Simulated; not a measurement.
Method: DFT PBE, scalar-relativistic, plane waves, PAW. Cutoff 420 eV, Γ-centred meshes of about 0.25 Å⁻¹ or finer for metals and 0.3 Å⁻¹ for insulators (2π included), Gaussian smearing. No spin polarisation.

These are static total energies at zero pressure.

Two relaxed structures of Y2Se:

A.

```
CELL_PARAMETERS angstrom
3.54853 0.00000 0.00000
0.00000 3.54853 0.00000
0.00000 0.00000 12.51219
ATOMIC_POSITIONS crystal
Y 0.00000 0.00000 0.79178
Y 0.00000 0.00000 0.20822
Y 0.00000 0.00000 0.50000
Y 0.50000 0.50000 0.00000
Se 0.50000 0.50000 0.35994
Se 0.50000 0.50000 0.64006
```

B.

```
CELL_PARAMETERS angstrom
-2.09584 2.09584 8.28739
2.09584 -2.09584 8.28739
2.09584 2.09584 -8.28739
ATOMIC_POSITIONS crystal
Y 0.50000 0.00000 0.50000
Y 0.00000 0.50000 0.50000
Y 0.31814 0.31814 0.00000
Y 0.68186 0.68186 0.00000
Se 0.13687 0.13687 0.00000
Se 0.86313 0.86313 0.00000
```

Problem. Which would you expect to be lower, and how large is the difference?

Solution. A is lower, by 15 meV/atom. A has space group P4/mmm (No. 123), 26.3 Å³/atom and no gap on its mesh; B has space group I4/mmm (No. 139), 24.3 Å³/atom and no gap. Counting Se atoms around Y (those within 1.25 times the shortest such distance or 1.15 times the sum of covalent radii; the shortest distance is added where it is long for a bond; a slash parts the counts of unlike sites), A has Y 2 from 4.5 Å/4/8 and B has Y 4/5. The lower one is the more open, so pressure narrows the difference. Both come from trial cells of a structure search, whose lowest cell (anti-cadmium chloride type, R-3m, 28.0 Å³/atom) lies 169 meV/atom below the lower of the two.

For metals, differences of a few meV/atom aren't resolved. Cells relaxed within their symmetry can be saddle points. Some candidate types were left out of the draw beforehand, so a known form may be missing.

Time and hardware: 3 of the runs behind this (PBE cell relaxation; inputs of 3 to 6 atoms) took 2.2 to 2.7 min of wall time each, on one thread of Arm Neoverse V1. Launch command: `dft run input.yaml --threads 1 --pin off --max-ram 2560MiB --backend cpu --events-out ev --progress --plain --runs-dir out`. The hosts were shared with other jobs. The program was a development build.
